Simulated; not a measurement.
# (10,0) C nanotube: bands under strain, part 2 of 3

Wanted: the relaxed geometry and the bands of the (10,0) C nanotube.

DFT PBE, plane waves, PAW; relaxation of a wire's period (the session's first sound run).

So far. Step 2 (Relaxation of atoms and period): The cell's length comes to 4.272 Å with spin left out.

## Step 3: Bands of the perfect wire

This step: DFT PBE, plane waves, PAW; bands of a perfect wire.

At the relaxed period the bands are computed along the axis; those that cross an energy going forward count the channels that a perfect wire would open there.

Contents of input.yaml:

```yaml
crystal:
  lattice:
    - [14.629, 0.0, 0.0]
    - [0.0, 14.629, 0.0]
    - [0.0, 0.0, 4.2723740586]
  atoms:
    - { symbol: C, position: [0.229514593, 0.5, 0.000245592] }
    - { symbol: C, position: [0.281175446, 0.658984938, 0.000246588] }
    - { symbol: C, position: [0.281175446, 0.341015062, 0.000246588] }
    - { symbol: C, position: [0.416416228, 0.757245879, 0.000248994] }
    - { symbol: C, position: [0.416416228, 0.242754121, 0.000248994] }
    - { symbol: C, position: [0.583583772, 0.757245879, 0.000248994] }
    - { symbol: C, position: [0.583583772, 0.242754121, 0.000248994] }
    - { symbol: C, position: [0.718824554, 0.658984938, 0.000246588] }
    - { symbol: C, position: [0.718824554, 0.341015062, 0.000246588] }
    - { symbol: C, position: [0.770485407, 0.5, 0.000245592] }
    - { symbol: C, position: [0.229514593, 0.5, 0.333087741] }
    - { symbol: C, position: [0.281175446, 0.658984938, 0.333086745] }
    - { symbol: C, position: [0.281175446, 0.341015062, 0.333086745] }
    - { symbol: C, position: [0.416416228, 0.757245879, 0.333084339] }
    - { symbol: C, position: [0.416416228, 0.242754121, 0.333084339] }
    - { symbol: C, position: [0.583583772, 0.757245879, 0.333084339] }
    - { symbol: C, position: [0.583583772, 0.242754121, 0.333084339] }
    - { symbol: C, position: [0.718824554, 0.658984938, 0.333086745] }
    - { symbol: C, position: [0.718824554, 0.341015062, 0.333086745] }
    - { symbol: C, position: [0.770485407, 0.5, 0.333087741] }
    - { symbol: C, position: [0.242754121, 0.583583772, 0.500248994] }
    - { symbol: C, position: [0.242754121, 0.416416228, 0.500248994] }
    - { symbol: C, position: [0.341015062, 0.718824554, 0.500246588] }
    - { symbol: C, position: [0.341015062, 0.281175446, 0.500246588] }
    - { symbol: C, position: [0.5, 0.770485407, 0.500245592] }
    - { symbol: C, position: [0.5, 0.229514593, 0.500245592] }
    - { symbol: C, position: [0.658984938, 0.718824554, 0.500246588] }
    - { symbol: C, position: [0.658984938, 0.281175446, 0.500246588] }
    - { symbol: C, position: [0.757245879, 0.583583772, 0.500248994] }
    - { symbol: C, position: [0.757245879, 0.416416228, 0.500248994] }
    - { symbol: C, position: [0.242754121, 0.583583772, 0.833084339] }
    - { symbol: C, position: [0.242754121, 0.416416228, 0.833084339] }
    - { symbol: C, position: [0.341015062, 0.718824554, 0.833086745] }
    - { symbol: C, position: [0.341015062, 0.281175446, 0.833086745] }
    - { symbol: C, position: [0.5, 0.770485407, 0.833087741] }
    - { symbol: C, position: [0.5, 0.229514593, 0.833087741] }
    - { symbol: C, position: [0.658984938, 0.718824554, 0.833086745] }
    - { symbol: C, position: [0.658984938, 0.281175446, 0.833086745] }
    - { symbol: C, position: [0.757245879, 0.583583772, 0.833084339] }
    - { symbol: C, position: [0.757245879, 0.416416228, 0.833084339] }
kpoints:
  mp_grid: { grid: [1, 1, 19] }
  band_path: { path: ["Γ", Z], npoints: 90 }
scf:
  occupations: { method: fermi_dirac, width: 0.05 }
hamiltonian:
  xc: pbe
output:
  dos: { e_range: [-5, 4] }
  write_potential: true
  write_density: true
  volumetric_format: npy
```

Run with:

```console
$ dft run input.yaml --threads 4 --pin off --max-ram 16384MiB --backend cpu --events-out ev --progress --plain --runs-dir out
```

Numbers of over 12 decimals in the logs are rounded to 6 here.

What it wrote:

```text
[...]
Crystal: 40 atoms, lattice volume = 914.321 Å³
Basis set: ecut = 420 eV, 17891 PW (Γ)
Bands: 120, of which v1, the nominal top of the filled ones, is band 80 counted from 1 (79 counted from 0)
Symmetry: 16 space group operations
[...]
k-points: 10 of 19
[...]
SCF iter   1: F=—  HF=-10032.617018 eV  |F-HF|=—  |Δ(HF+E_count)|=         —  Δρ=2.50e-3  dr2=7.21e-2  ethr=1.77e-3  ⟨swp⟩=12.8  Hψ=8149  notcnv=0  defer=170
[...]
SCF iter   7: F=-10032.636576 eV  HF=-10032.636576 eV  |F-HF|=1.18e-7  |Δ(HF+E_count)|=   1.83e-7  Δρ=2.20e-6  dr2=2.72e-8  ethr=6.25e-11  ⟨swp⟩=25.5  Hψ=8464  notcnv=0
SCF 1 converged in 7 iterations: F = -10032.636576 eV  dr2 = 2.72e-8
[...]
NSCF: frozen V_eff on 91 k-points
WARN: The output density's exchange-correlation potential varies sharply where the density is thin. Do not read a vacuum level from v_tot or v_xc, or from such a field of the output density. On a cell that repeats whose density bears no net charge and no dipole along the vacuum's axis use v_es (v_loc + v_h of the components); under efield.dipole_correction with no amplitude use v_es + v_field, which holds any externa [...]
SCF converged after 7 iterations
Free energy (F): -10032.636576 eV
[...]
Internal energy: -10032.636484 eV  (E = F + TS)
E sigma→0 (E₀):  -10032.636530 eV
Entropy (-TS):   -0.000092 eV (-0.002 meV/atom)
Fermi energy:    0.097159 eV
[...]
--- Band table (eV; the first three rows and the last of 10) ---
  k-point 0: bands = [... 76 lower, -0.7897, -0.7851, -0.2841, -0.2841, 0.4788, 0.4788, 0.7158, 0.9006, ... 36 higher]
  k-point 1: bands = [... 76 lower, -0.8256, -0.8212, -0.5089, -0.5089, 0.7005, 0.7005, 0.8417, 1.0286, ... 36 higher]
  k-point 2: bands = [... 76 lower, -0.9295, -0.9258, -0.9178, -0.9178, 1.1014, 1.1014, 1.1704, 1.2991, ... 36 higher]
  k-point 9: bands = [... 76 lower, -2.6123, -2.6102, -2.0561, -2.0561, 1.9273, 1.9273, 2.6085, 2.6203, ... 36 higher]
```

Wall time 2.7 min (4 threads of Arm Neoverse V2, shared host); peak memory 5.4 GiB.

In the SCF lines HF is the Harris–Foulkes energy and dr2 the Hartree energy of the density residual, in eV; the loop may stop once dr2 is under the threshold and the program's other checks hold. Hψ counts applications of the Hamiltonian.

Numbers from this step:

```yaml
band_gap: 0.7629 eV
```

The electronic bands at the labelled points (eV, zero at the Fermi level; v1 is the highest filled band, c1 the lowest empty one):

| point | v4 | v3 | v2 | v1 | c1 | c2 | c3 | c4 |
| --- | --- | --- | --- | --- | --- | --- | --- | --- |
| Γ | -0.89 | -0.88 | -0.38 | -0.38 | 0.38 | 0.38 | 0.62 | 0.80 |
| halfway | -2.22 | -2.22 | -1.58 | -1.57 | 1.54 | 1.55 | 2.19 | 2.19 |
| Z | -2.84 | -2.84 | -2.15 | -2.15 | 1.82 | 1.82 | 2.65 | 2.65 |

The gap is 0.763 eV, with spin left out.

On this path the gap is direct, 0.76 eV, with the valence top at Γ and the conduction bottom at Γ.

## Step 4: Strain along the wire, period over the relaxed period 0.96, k-mesh 1×1×15

This step: DFT PBE, plane waves, PAW; relaxation at a fixed period.

The period is set to 0.96 times the relaxed one and the atoms relax within it: strain changes bond lengths and angles, which shifts the bands against each other. Against the first PBE run of this kind, the mesh along the wire has 15 points against 19.

The cell differs from the one that the last finished run ended in (c 4.272 → 4.101 Å).

Changes to input.yaml since step 3:

```diff
@@ -4,3 +4,3 @@
     - [0.0, 14.629, 0.0]
-    - [0.0, 0.0, 4.2723740586]
+    - [0.0, 0.0, 4.1014790962]
   atoms:
@@ -47,3 +47,3 @@
 kpoints:
-  mp_grid: { grid: [1, 1, 19] }
+  mp_grid: { grid: [1, 1, 15] }
   band_path: { path: ["Γ", Z], npoints: 90 }
@@ -53,6 +53,6 @@
   xc: pbe
+relax:
+  max_steps: 40
+  f_tol: 0.02
 output:
-  dos: { e_range: [-5, 4] }
-  write_potential: true
-  write_density: true
-  volumetric_format: npy
+  stress: true
```

What it wrote:

```text
Warning: output.stress: scf.convergence.dr2_threshold = 1e-7 eV (the SCF's general default) is looser than the 4e-9 eV advised for a printed stress (1e-10 eV for each atom of the cell: 40). What an SCF threshold leaves in a stress goes as its square root, and in the free energy as the threshold itself, and one threshold admits the most on a small cell: [figures from the program's tests cut] Every solve of this run an [...]
[...]
Crystal: 40 atoms, lattice volume = 877.748 Å³
Basis set: ecut = 420 eV, 17137 PW (Γ), exchange–correlation on 200×200×60 points (8 copies of the dense FFT grid, shifted against one another)
Bands: 120, of which v1, the nominal top of the filled ones, is band 80 counted from 1 (79 counted from 0)
Symmetry: 16 space group operations
[...]
k-points: 8 of 15
[...]
SCF iter   1: F=—  HF=-10030.554237 eV  |F-HF|=—  |Δ(HF+E_count)|=         —  Δρ=3.39e-3  dr2=1.25e-1  ethr=1.77e-3  ⟨swp⟩=11.9  Hψ=6274  notcnv=0  defer=159
[...]
SCF iter   6: F=-10030.569821 eV  HF=-10030.569822 eV  |F-HF|=8.77e-7  |Δ(HF+E_count)|=   1.18e-5  Δρ=1.00e-5  dr2=1.14e-6  ethr=5.26e-9  ⟨swp⟩=2.6  Hψ=2956  notcnv=0
SCF 1 converged in 6 iterations: F = -10030.569821 eV  dr2 = 1.14e-6
[...]
relax step   1: F+E_penalty+E_count = -10030.56982101 eV  Δ(F+E_penalty+E_count) = +0.000e0 eV  max|allowed force component| = 7.904e-1 eV/Å  Δτ_max = 0.0000 Å  (6 SCF iters, dr2 threshold 1.00e-5 eV, accepted)
[...]
SCF iter   5: F=-10030.723033 eV  HF=-10030.723035 eV  |F-HF|=2.45e-6  |Δ(HF+E_count)|=   1.02e-5  Δρ=1.04e-5  dr2=2.96e-6  ethr=1.94e-8  ⟨swp⟩=4.0  Hψ=2822  notcnv=0
SCF 2 converged in 5 iterations: F = -10030.723033 eV  dr2 = 2.96e-6
[...]
relax step   2: F+E_penalty+E_count = -10030.72303251 eV  Δ(F+E_penalty+E_count) = -1.532e-1 eV  max|allowed force component| = 3.739e-1 eV/Å  Δτ_max = 0.0251 Å  (5 SCF iters, dr2 threshold 3.90e-5 eV, accepted)
SCF iter   1: F=—  HF=-10030.763146 eV  |F-HF|=—  |Δ(HF+E_count)|=         —  Δρ=2.28e-3  dr2=3.75e-2  ethr=2.53e-4  ⟨swp⟩=3.6  Hψ=2055  notcnv=0  defer=249
[...]
SCF iter   4: F=-10030.751467 eV  HF=-10030.751467 eV  |F-HF|=1.59e-7  |Δ(HF+E_count)|=   7.85e-5  Δρ=2.01e-5  dr2=4.01e-6  ethr=5.46e-9  ⟨swp⟩=3.9  Hψ=3529  notcnv=0
SCF 3 converged in 4 iterations: F = -10030.751467 eV  dr2 = 4.01e-6
[...]
relax step   3: F+E_penalty+E_count = -10030.75146730 eV  Δ(F+E_penalty+E_count) = -2.843e-2 eV  max|allowed force component| = 6.757e-3 eV/Å  Δτ_max = 0.0092 Å  (4 SCF iters, dr2 threshold 8.74e-6 eV, accepted)
[...]
SCF iter   4: F=-10030.751468 eV  HF=-10030.751468 eV  |F-HF|=1.27e-9  |Δ(HF+E_count)|=   7.30e-8  Δρ=8.02e-7  dr2=6.12e-9  ethr=6.25e-11  ⟨swp⟩=3.0  Hψ=3412  notcnv=0
SCF 4 converged in 4 iterations: F = -10030.751468 eV  dr2 = 6.12e-9
relax step   4: F+E_penalty+E_count = -10030.75146813 eV  Δ(F+E_penalty+E_count) = -8.210e-7 eV  max|allowed force component| = 6.412e-3 eV/Å  Δτ_max = 0.0000 Å  (4 SCF iters, accepted)
[...]
the band table was solved once a step of the walk had ended and its energy, with any forces and stress, was formed, with the checks that follow a solve (6801 applications of the Hamiltonian). They found nothing against the state; the energy, forces and stress were not computed again (output.eigenvalues in the input reference)
[...]
SCF converged after 4 iterations
Free energy (F): -10030.751468 eV
[...]
Internal energy: -10030.746447 eV  (E = F + TS)
E sigma→0 (E₀):  -10030.748957 eV
Entropy (-TS):   -0.005022 eV (-0.126 meV/atom)
Fermi energy:    0.384428 eV
[...]
--- Forces (eV/Å), atoms counted from 1 ---
  atom   1  C     -0.00125154     0.00000000     0.00641232
  atom   2  C     -0.00086355     0.00092225     0.00635902
  atom   3  C     -0.00086355    -0.00092225     0.00635902
  atom   4  C     -0.00072451     0.00105527     0.00625594
  atom   5  C     -0.00072451    -0.00105527     0.00625594
  atom   6  C      0.00072451     0.00105527     0.00625594
  atom   7  C      0.00072451    -0.00105527     0.00625594
  atom   8  C      0.00086355     0.00092225     0.00635902
  atom   9  C      0.00086355    -0.00092225     0.00635902
  atom  10  C      0.00125154     0.00000000     0.00641232
  atom  11  C     -0.00125154    -0.00000000    -0.00641232
  atom  12  C     -0.00086355     0.00092225    -0.00635902
  atom  13  C     -0.00086355    -0.00092225    -0.00635902
  atom  14  C     -0.00072451     0.00105527    -0.00625594
  atom  15  C     -0.00072451    -0.00105527    -0.00625594
  atom  16  C      0.00072451     0.00105527    -0.00625594
  atom  17  C      0.00072451    -0.00105527    -0.00625594
  atom  18  C      0.00086355     0.00092225    -0.00635902
  atom  19  C      0.00086355    -0.00092225    -0.00635902
  atom  20  C      0.00125154     0.00000000    -0.00641232
  atom  21  C     -0.00105527     0.00072451     0.00625594
  atom  22  C     -0.00105527    -0.00072451     0.00625594
  atom  23  C     -0.00092225     0.00086355     0.00635902
  atom  24  C     -0.00092225    -0.00086355     0.00635902
  atom  25  C      0.00000000     0.00125154     0.00641232
  atom  26  C      0.00000000    -0.00125154     0.00641232
  atom  27  C      0.00092225     0.00086355     0.00635902
  atom  28  C      0.00092225    -0.00086355     0.00635902
  atom  29  C      0.00105527     0.00072451     0.00625594
  atom  30  C      0.00105527    -0.00072451     0.00625594
  atom  31  C     -0.00105527     0.00072451    -0.00625594
  atom  32  C     -0.00105527    -0.00072451    -0.00625594
  atom  33  C     -0.00092225     0.00086355    -0.00635902
  atom  34  C     -0.00092225    -0.00086355    -0.00635902
  atom  35  C      0.00000000     0.00125154    -0.00641232
  atom  36  C      0.00000000    -0.00125154    -0.00641232
  atom  37  C      0.00092225     0.00086355    -0.00635902
  atom  38  C      0.00092225    -0.00086355    -0.00635902
  atom  39  C      0.00105527     0.00072451    -0.00625594
  atom  40  C      0.00105527    -0.00072451    -0.00625594
  max |Σ_I F_I| component: 9.54e-18 eV/Å
--- Stress (GPa, compression-positive) ---
        0.016988       0.000000       0.000000
        0.000000       0.016988       0.000000
        0.000000       0.000000      16.941270
  P = ⅓ Tr σ = 5.6584 GPa (56.584 kbar)
--- Band table (eV; the first three rows and the last of 8) ---
  k-point 0: bands = [... 76 lower, -0.8311, -0.8262, 0.2334, 0.2334, 0.5354, 0.5354, 0.9416, 1.1240, ... 36 higher]
  k-point 1: bands = [... 76 lower, -0.8735, -0.8690, -0.2452, -0.2452, 0.9996, 0.9996, 1.1652, 1.3548, ... 36 higher]
  k-point 2: bands = [... 76 lower, -1.0016, -0.9978, -0.8524, -0.8524, 1.5671, 1.5671, 1.6857, 1.7630, ... 36 higher]
  k-point 7: bands = [... 76 lower, -2.5334, -2.5313, -2.0600, -2.0600, 2.1660, 2.1660, 2.7869, 2.8001, ... 36 higher]
--- Relaxed structure (4 steps of the walk, 4 accepted, 0 SCFs on fresh bases) ---
  F+E_penalty+E_count = -10030.75146813 eV   max|allowed force component| = 6.412e-3 eV/Å
  atoms:
    - { symbol: C, position: [0.227230, 0.5, -0.0015055] }
    - { symbol: C, position: [0.279329, 0.660326, -0.00150498] }
    - { symbol: C, position: [0.279329, 0.339674, -0.00150498] }
    - { symbol: C, position: [0.415711, 0.759418, -0.00150295] }
    - { symbol: C, position: [0.415711, 0.240582, -0.00150295] }
    - { symbol: C, position: [0.584289, 0.759418, -0.00150295] }
    - { symbol: C, position: [0.584289, 0.240582, -0.00150295] }
    - { symbol: C, position: [0.720671, 0.660326, -0.00150498] }
    - { symbol: C, position: [0.720671, 0.339674, -0.00150498] }
    - { symbol: C, position: [0.772770, 0.5, -0.0015055] }
    - { symbol: C, position: [0.227230, 0.5, 0.334839] }
    - { symbol: C, position: [0.279329, 0.660326, 0.334838] }
    - { symbol: C, position: [0.279329, 0.339674, 0.334838] }
    - { symbol: C, position: [0.415711, 0.759418, 0.334836] }
    - { symbol: C, position: [0.415711, 0.240582, 0.334836] }
    - { symbol: C, position: [0.584289, 0.759418, 0.334836] }
    - { symbol: C, position: [0.584289, 0.240582, 0.334836] }
    - { symbol: C, position: [0.720671, 0.660326, 0.334838] }
    - { symbol: C, position: [0.720671, 0.339674, 0.334838] }
    - { symbol: C, position: [0.772770, 0.5, 0.334839] }
    - { symbol: C, position: [0.240582, 0.584289, 0.498497] }
    - { symbol: C, position: [0.240582, 0.415711, 0.498497] }
    - { symbol: C, position: [0.339674, 0.720671, 0.498495] }
    - { symbol: C, position: [0.339674, 0.279329, 0.498495] }
    - { symbol: C, position: [0.5, 0.772770, 0.498494] }
    - { symbol: C, position: [0.5, 0.227230, 0.498494] }
    - { symbol: C, position: [0.660326, 0.720671, 0.498495] }
    - { symbol: C, position: [0.660326, 0.279329, 0.498495] }
    - { symbol: C, position: [0.759418, 0.584289, 0.498497] }
    - { symbol: C, position: [0.759418, 0.415711, 0.498497] }
    - { symbol: C, position: [0.240582, 0.584289, 0.834836] }
    - { symbol: C, position: [0.240582, 0.415711, 0.834836] }
    - { symbol: C, position: [0.339674, 0.720671, 0.834838] }
    - { symbol: C, position: [0.339674, 0.279329, 0.834838] }
    - { symbol: C, position: [0.5, 0.772770, 0.834839] }
    - { symbol: C, position: [0.5, 0.227230, 0.834839] }
    - { symbol: C, position: [0.660326, 0.720671, 0.834838] }
    - { symbol: C, position: [0.660326, 0.279329, 0.834838] }
    - { symbol: C, position: [0.759418, 0.584289, 0.834836] }
    - { symbol: C, position: [0.759418, 0.415711, 0.834836] }
```

Wall time 2.8 min (4 threads); peak memory 5.3 GiB.

Relaxation path:

| step | energy less that of the first step (eV) | largest force component (eV/Å) |
| --- | --- | --- |
| 1 | 0.0000 | 0.7904 |
| 2 | -0.1532 | 0.3739 |
| 3 | -0.1816 | 0.0068 |
| 4 | -0.1816 | 0.0064 |

Forces are held to the 16 operations that the run works with; a distortion that breaks them can't arise in this run.

The atoms that moved most (Å):

| atom | dx | dy | dz | length |
| --- | --- | --- | --- | --- |
| C36 | 0.000 | -0.033 | 0.007 | 0.034 |
| C1 | -0.033 | 0.000 | -0.007 | 0.034 |
| C26 | 0.000 | -0.033 | -0.007 | 0.034 |
| C11 | -0.033 | 0.000 | 0.007 | 0.034 |
| C35 | 0.000 | 0.033 | 0.007 | 0.034 |
| C10 | 0.033 | 0.000 | -0.007 | 0.034 |
| C25 | 0.000 | 0.033 | -0.007 | 0.034 |
| C20 | 0.033 | 0.000 | 0.007 | 0.034 |

The relaxed structure:

```xyz
40
Lattice="14.6290 0.0000 0.0000 0.0000 14.6290 0.0000 0.0000 0.0000 4.1015" Properties=species:S:1:pos:R:3
C     3.3241    7.3145   -0.0062
C     4.0863    9.6599   -0.0062
C     4.0863    4.9691   -0.0062
C     6.0814   11.1095   -0.0062
C     6.0814    3.5195   -0.0062
C     8.5476   11.1095   -0.0062
C     8.5476    3.5195   -0.0062
C    10.5427    9.6599   -0.0062
C    10.5427    4.9691   -0.0062
C    11.3049    7.3145   -0.0062
C     3.3241    7.3145    1.3733
C     4.0863    9.6599    1.3733
C     4.0863    4.9691    1.3733
C     6.0814   11.1095    1.3733
C     6.0814    3.5195    1.3733
C     8.5476   11.1095    1.3733
C     8.5476    3.5195    1.3733
C    10.5427    9.6599    1.3733
C    10.5427    4.9691    1.3733
C    11.3049    7.3145    1.3733
C     3.5195    8.5476    2.0446
C     3.5195    6.0814    2.0446
C     4.9691   10.5427    2.0446
C     4.9691    4.0863    2.0446
C     7.3145   11.3049    2.0446
C     7.3145    3.3241    2.0446
C     9.6599   10.5427    2.0446
C     9.6599    4.0863    2.0446
C    11.1095    8.5476    2.0446
C    11.1095    6.0814    2.0446
C     3.5195    8.5476    3.4241
C     3.5195    6.0814    3.4241
C     4.9691   10.5427    3.4241
C     4.9691    4.0863    3.4241
C     7.3145   11.3049    3.4241
C     7.3145    3.3241    3.4241
C     9.6599   10.5427    3.4241
C     9.6599    4.0863    3.4241
C    11.1095    8.5476    3.4241
C    11.1095    6.0814    3.4241
```

This step gave:

| Item | Value |
| --- | --- |
| energy at zero smearing | -10030.7490 eV |
| band gap | 0.3020 eV |

The electronic bands at the labelled points (eV, zero at the Fermi level; v1 is the highest filled band, c1 the lowest empty one):

| point | v4 | v3 | v2 | v1 | c1 | c2 | c3 | c4 |
| --- | --- | --- | --- | --- | --- | --- | --- | --- |
| Γ | -1.22 | -1.21 | -0.15 | -0.15 | 0.15 | 0.15 | 0.56 | 0.74 |
| halfway | -2.29 | -2.29 | -1.80 | -1.80 | 1.55 | 1.56 | 2.14 | 2.14 |
| Z | -3.09 | -3.09 | -2.44 | -2.44 | 1.77 | 1.77 | 2.59 | 2.59 |

The gap is 0.302 eV, against 0.763 eV under PBE at the relaxed period.

(Part 2 of 3 ends here.)

[Logs are printed without paths, hosts, clocks, repeated set-up lines and the standing remarks that a program may print on its own settings, such as how far it seeks lower states.]

[Hosts, paths, dates, database ids (printed as entryN), source tags and the programs' standing remarks are cut or masked in the printed files.]
